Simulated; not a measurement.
# I-127 nuclear quadrupole resonance in BiIO₄

Cell: a Materials Project structure (computed, not necessarily an observed phase), its atoms then relaxed with PBE in this cell.

Space group Pca2_1 (No. 29); a = 5.6411, b = 11.0681, c = 5.7123 Å.

| site | Wyckoff | site symmetry | x | y | z |
| --- | --- | --- | --- | --- | --- |
| Bi | 4a | 1 | 0.4858 | 0.1107 | 0.3102 |
| I | 4a | 1 | 0.0006 | 0.3693 | 0.3319 |
| O9 | 4a | 1 | 0.2423 | 0.9992 | 0.0713 |
| O13 | 4a | 1 | 0.1184 | 0.2195 | 0.4232 |
| O17 | 4a | 1 | 0.8440 | 0.2986 | 0.0794 |
| O21 | 4a | 1 | 0.2576 | 0.4352 | 0.1724 |

One atom of each set is listed.

Method: Kohn–Sham DFT, r2SCAN, plane waves and PAW, scalar-relativistic, 500 eV cutoff, Γ-centred 4×2×4 k-points, Fermi–Dirac smearing 0.02 eV.

I-127: I = 5/2, Q = -688.2 mb (year-2017 value). Static lattice, zero field.

Task: Predict the zero-field I-127 lines of each site.

Result: For I = 5/2 and η = 0 the lines are 3|C_Q|/20 and twice that; η pulls their ratio below 2.

```json
{"site": "I", "atoms": "4", "V_zz (10²¹ V/m²)": "-52.9", "C_Q (MHz)": "881", "η": "0.04", "line frequencies (MHz)": "132.4, 264.2"}
```

At I V_zz stands upright on the plane through its three neighbours (within 5°).

The largest force is 0.9 eV/Å, so the atoms aren't at the calculated equilibrium and relaxing them would move these values. Without spin–orbit coupling the gradients at and beside I can be off by some per cent, at some sites by more. With these PAW files V_zz is typically within 2 to 3 % of all-electron values, but misses above 10 % occur on I.

Cost: the run behind this (24 atoms in its input) took 3.8 min of wall time on one thread of Arm Neoverse V2, with a peak memory of 1.6 GiB. Command: `dft run input.yaml --threads 1 --pin off --max-ram 3072MiB --backend cpu --events-out ev --progress --plain --runs-dir out`. The host was shared, and the program was a development build.
